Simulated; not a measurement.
**GdIn (CsCl type): zero-pressure volume and bulk modulus with rPW86-PBE + rVV10**

One table from this session's results is given with a row withheld; the runs are named, their logs left out.

Program: an electronic-structure code. Level of theory: DFT rPW86-PBE + rVV10 with U = 6 eV on Gd 4f, scalar-relativistic, plane waves, PAW. These are calculated values, not measurements.

2 further runs of the same task are left out: 1 that didn't finish, 1 set aside as unsound or not needed.

## The system as given

It takes space group Pm-3m (No. 221, cubic). The conventional cell has a = 3.830 Å, b = 3.830 Å, c = 3.830 Å, α = 90.00°, β = 90.00°, γ = 90.00°. Around Gd (site symmetry m-3m) lie 8 In at 3.32 Å. In (site symmetry m-3m) is surrounded by 8 Gd at 3.32 Å.

Structure file:

```cif
data_structure
_symmetry_space_group_name_H-M 'Pm-3m'
_symmetry_Int_Tables_number 221
_cell_length_a 3.8300
_cell_length_b 3.8300
_cell_length_c 3.8300
_cell_angle_alpha 90.000
_cell_angle_beta 90.000
_cell_angle_gamma 90.000
_cell_volume 56.18
loop_
_atom_site_label
_atom_site_type_symbol
_atom_site_symmetry_multiplicity
_atom_site_Wyckoff_symbol
_atom_site_fract_x
_atom_site_fract_y
_atom_site_fract_z
_atom_site_occupancy
Gd1 Gd 1 a 0.00000 0.00000 0.00000 1
In1 In 1 b 0.50000 0.50000 0.50000 1
```

At PBE+U (U_eff = 6 eV on Gd 4f), an earlier run found -0.67 GPa for this cell of 28.091 Å³/atom (8×8×8 mesh), metallic, moments in the atoms' spheres Gd 7.24 μB.

The first run:

input.yaml reads:

```yaml
crystal:
  lattice:
    - [3.829998023, 0.0, 0.0]
    - [0.0, 3.829998023, 0.0]
    - [0.0, 0.0, 3.829998023]
  atoms:
    - { symbol: Gd, position: [0.0, 0.0, 0.0], spin: 7.96 }
    - { symbol: In, position: [0.5, 0.5, 0.5] }
basis:
  ecutwfc: 420
  ecutrho_ratio: 4
kpoints:
  mp_grid: { grid: [8, 8, 8] }
hamiltonian:
  xc: { exchange: rpw86, correlation: pbe }
  dispersion: rvv10
  hubbard: { sites: [{ species: Gd, l: f, u_eff: 6.0 }] }
scf:
  occupations: { method: gaussian, width: 0.05 }
  lower_state_search: "off"
output:
  forces: true
  stress: true
  eigenvalues: true
  populations: true
  hubbard: { sites: [{ species: Gd, l: f }] }
magnetization:
  spin_polarized: true
checkpoint:
  read: start.run
  write: ck
  compress: false
  write_wavefunctions: false
  write_every: 100000
```

start.run holds the state of a PBE+U run on this cell.

Launch:

```console
$ dft run input.yaml --threads 4 --pin off --max-ram 6144MiB --backend cpu --events-out ev --progress --plain --runs-dir out
```

Steps of the session up to this table: At the given cell; Stepping to 27.979 Å³/atom; Stepping to 27.817 Å³/atom; Volume × 0.98 of the new zero; Volume × 1.02 of the new zero; Volume × 0.96 of the new zero; Volume × 1.04 of the new zero.

One of the session's tables, all rows but one given; the rest of the session is left out.

It belongs to the step «Energy and pressure against volume». 

```
volume (Å³/atom)  energy (meV/atom)  pressure (GPa)
          26.704               8.17            2.39
          27.261                  ?               ?
          27.817               0.00            0.00
          28.373               1.83           -1.09
          28.930               7.27           -2.07
```

**Question.** Estimate the row for volume (Å³/atom) = 27.261.

Worked estimate for «energy (meV/atom)». A straight line through the neighbours (26.704, 8.17) and (27.817, 0.00) gives 8.17 + (0.00 − 8.17) × (27.261 − 26.704) / (27.817 − 26.704) = 4.08; a parabola fitted to 3 rows on both sides gives 2.11.

As computed: energy (meV/atom): 2.08; pressure (GPa): 1.17. In «energy (meV/atom)» the line misses by +2.00 and the parabola by +0.03.

Caveats from the session: Warnings in the runs' records: filled band counts differ across k points.

Cost: 8 of the runs behind this (inputs of 2 atoms) took 4.7 to 7.4 s of wall time each (median 6.6 s), on 4 threads of Intel Xeon Platinum 8259CL (Skylake/Cascade Lake). For example: PBE+U single point, 4.7 s. The hosts were shared with other jobs. The program was a development build.
